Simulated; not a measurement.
# Sn3Cl2: from a trial structure to a relaxed crystal

Computed with DFT PBE, scalar-relativistic, plane waves, PAW. Cutoff 420 eV, Γ-centred k mesh, Gaussian smearing, no spin polarisation in the final step.

The start puts Sn3Cl2 on the anti-tetradymite structure type (R-3m, No. 166), with Cl in place of Bi, Sn in place of Te, at a guessed volume.

```xyz
5
Lattice="2.0120 1.1616 9.3266 -2.0120 1.1616 9.3266 0.0000 -2.3233 9.3266" Properties=species:S:1:pos:R:3 pbc="T T T"
Sn    0.0000    0.0000    0.0000
Sn    0.0000    0.0000    5.8618
Sn    0.0000    0.0000   22.1181
Cl    0.0000    0.0000   11.1920
Cl    0.0000    0.0000   16.7879
```

Cell and atoms relax at zero pressure; the relaxation can't lower the symmetry of the start. After a coarse first stage the cell is made exact in the group found at 0.06 Å.

Formation energies are uncorrected and refer to the elements' standard structures at the same level (Cl₂ as a molecule).

(1) Describe the relaxed structure.

(2) What are its volume, energy, density and gap?

Answers

(1) It keeps R-3m (No. 166), but not the shape of the type it started on. Conventional cell: a = 4.550 Å, c = 32.613 Å. Around Sn on Wyckoff site a (1 atom of the primitive cell) lie 6 Cl at 2.94 Å; around Sn on Wyckoff site c (2 atoms of the primitive cell) lie 3 Sn at 2.79 Å; Cl is coordinated by 3 Sn at 2.94 Å.

```cif
data_structure
_symmetry_space_group_name_H-M 'R-3m:H'
_symmetry_Int_Tables_number 166
_cell_length_a 4.5505
_cell_length_b 4.5505
_cell_length_c 32.6129
_cell_angle_alpha 90.000
_cell_angle_beta 90.000
_cell_angle_gamma 120.000
_cell_volume 584.83
loop_
_atom_site_label
_atom_site_type_symbol
_atom_site_symmetry_multiplicity
_atom_site_Wyckoff_symbol
_atom_site_fract_x
_atom_site_fract_y
_atom_site_fract_z
_atom_site_occupancy
Sn1 Sn 3 a 0.00000 0.00000 0.00000 1
Sn2 Sn 6 c 0.33333 0.66667 0.84765 1
Cl1 Cl 6 c 0.66667 0.33333 0.70727 1
```

(2) The volume per atom is 39.0 Å³, the density is 3.6 g/cm³ and the energy over the elements is -0.42 eV/atom. The gap on the 12×12×12 mesh is 0 eV (a metal).

The final run used a 12×12×12 mesh on its 5-atom cell and 0.10 eV smearing. For metals, differences of a few meV/atom aren't resolved. No dispersion correction is applied, so the spacing between layers, chains or molecules is poorly fixed, and with it the volume and density. Symmetry constrained the relaxation, so the result can be a saddle point. The steps took of the order of 5 core-minutes in all.